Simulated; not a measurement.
The calculation used DFT PBE, scalar-relativistic, plane waves, PAW. All cells share a 420 eV cutoff and Γ-centred k meshes spaced at most about 0.3 Å⁻¹ (about 0.25 or finer for metals, 2π included). No spin polarisation.

Temperature and zero-point effects are left out.

Two relaxed structures of CaF:

1.

```yaml
crystal:
  lattice:
    - [3.93930, 0.00000, 0.00000]
    - [0.00000, 3.93930, 0.00000]
    - [0.00000, 0.00000, 5.70200]
  atoms:
    - { symbol: Ca, position: [0.50000, 0.00000, 0.77328] }
    - { symbol: Ca, position: [0.00000, 0.50000, 0.22672] }
    - { symbol: F, position: [0.00000, 0.00000, 0.00000] }
    - { symbol: F, position: [0.50000, 0.50000, 0.00000] }
```

2.

```yaml
crystal:
  lattice:
    - [1.94448, 1.12265, 6.52734]
    - [-1.94448, 1.12265, 6.52734]
    - [0.00000, -2.24529, 6.52734]
  atoms:
    - { symbol: Ca, position: [0.25097, 0.25097, 0.25097] }
    - { symbol: Ca, position: [0.74903, 0.74903, 0.74903] }
    - { symbol: F, position: [0.37515, 0.37515, 0.37515] }
    - { symbol: F, position: [0.62485, 0.62485, 0.62485] }
```

**Question.** Which is lower in energy, and by how much?

**Answer.** Cell 1 is lower, by 88 meV/atom. Cell 1 has the litharge type, space group P4/nmm (No. 129), 22.1 Å³/atom and no gap on its mesh; cell 2 has space group R-3m (No. 166), 21.4 Å³/atom and no gap. The lower one is the more open, so pressure narrows the difference. In cell 1, Ca is surrounded by 4 F at 2.36 Å; around F lie 4 Ca at 2.36 Å and 4 F at 2.79 Å. In cell 2, Ca has 4 F at 2.38–2.43 Å; around F lie 4 Ca at 2.38–2.43 Å and 3 F at 2.78 Å. Origin: cell 1, invented, then shaken at random and relaxed again; cell 2, invented. Checks on cell 1: phonons real on a 2×2×1 q mesh, imaginary between its points (to 16i cm⁻¹, which can come from the interpolation).

A magnetic state wasn't ruled out in cells without spin, among them P4/nmm, R-3m. Cells relaxed within their symmetry can be saddle points.
